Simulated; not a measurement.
GeSnHF (chair-type functionalised monolayer), relaxed with r2SCAN. In-plane lattice: a = 4.421 Å, b = 4.421 Å, γ = 120.0°; thickness between the outer nuclei 4.13 Å. Around Ge lie 1 H at 1.54 Å and 3 Sn at 2.64 Å; around Sn lie 1 F at 1.92 Å and 3 Ge at 2.64 Å; around H lie 1 Ge at 1.54 Å and 6 H at 4.42 Å; around F lie 1 Sn at 1.92 Å.

```xyz
4
Lattice="4.4213 0.0000 0.0000 -2.2107 3.8290 0.0000 0.0000 0.0000 32.0659" Properties=species:S:1:pos:R:3 pbc="T T F"
Ge    0.0000    2.5527   10.3565
Sn    2.2107    1.2763    9.6865
H     0.0000    2.5527   11.9012
F     2.2107    1.2763    7.7705
```
Periodic in the plane only; c spans the vacuum.

The questions ask for values computed with an electronic-structure code on this geometry. Simulation only: non-magnetic, and no claim that this is the phase found in nature.

Given (6×6×1 mesh): With PBE the gap is 0.32 eV and direct, at Γ.

**Question.** How does the gap change from PBE to LDA (6×6×1)?

**Answer.** LDA gives a direct gap of 0.18 eV at Γ. The gap differs by -0.14 eV from PBE's.

**Question.** What does PBE+SOC give for the gap (6×6×1 mesh)?

**Answer.** With PBE+SOC the gap is 0.20 eV and direct, at Γ. The gap differs by -0.12 eV from PBE's.

**Question.** Estimate the gap with r2SCAN on 6×6×1.

**Answer.** r2SCAN gives a direct gap of 0.58 eV at Γ. The gap differs by +0.26 eV from PBE's.

**Question.** What does PBE0 give for the gap (6×6×1 mesh)?

**Answer.** The PBE0 gap is direct at Γ: 1.53 eV. The gap differs by +1.21 eV from PBE's.

**Question.** What do these levels agree on?

**Answer.** Spin-orbit coupling moves the least or the direct gap by up to 0.12 eV, so it has to be included where a tenth of an eV counts. All these functionals give a gap of the same kind, direct.

Only the levels marked +SOC include spin-orbit coupling.

The meshes of the hybrids are coarse, so their gaps aren't converged to the digits shown.

For some runs the program warns that the potential is rough where the density is thin, which bears on empty states near the vacuum.

Small gaps with spin-orbit coupling can be splittings of inverted bands, not the fundamental gap; semilocal functionals often invert bands that the real crystal keeps in order.

Time and hardware: 7 timed runs behind this (inputs of 4 atoms) took 6.6 s to 9.1 min of wall time each (median 42 s), on 4 threads of AMD EPYC 7R43 (Zen 3). For example: LDA single point, 6.6 s; PBE band structure, 16 s; r2SCAN single point, 22 s; PBE relaxation, 48 s; r2SCAN relaxation, 98 s; PBE0 single point, 9.1 min. Launch command: `dft run input.yaml --threads 4 --pin off --max-ram 5529MiB --backend cpu --events-out ev --progress --plain --runs-dir out`. The times give a sense of scale, and aren't a controlled comparison. The hosts were shared, and the program was a development build.
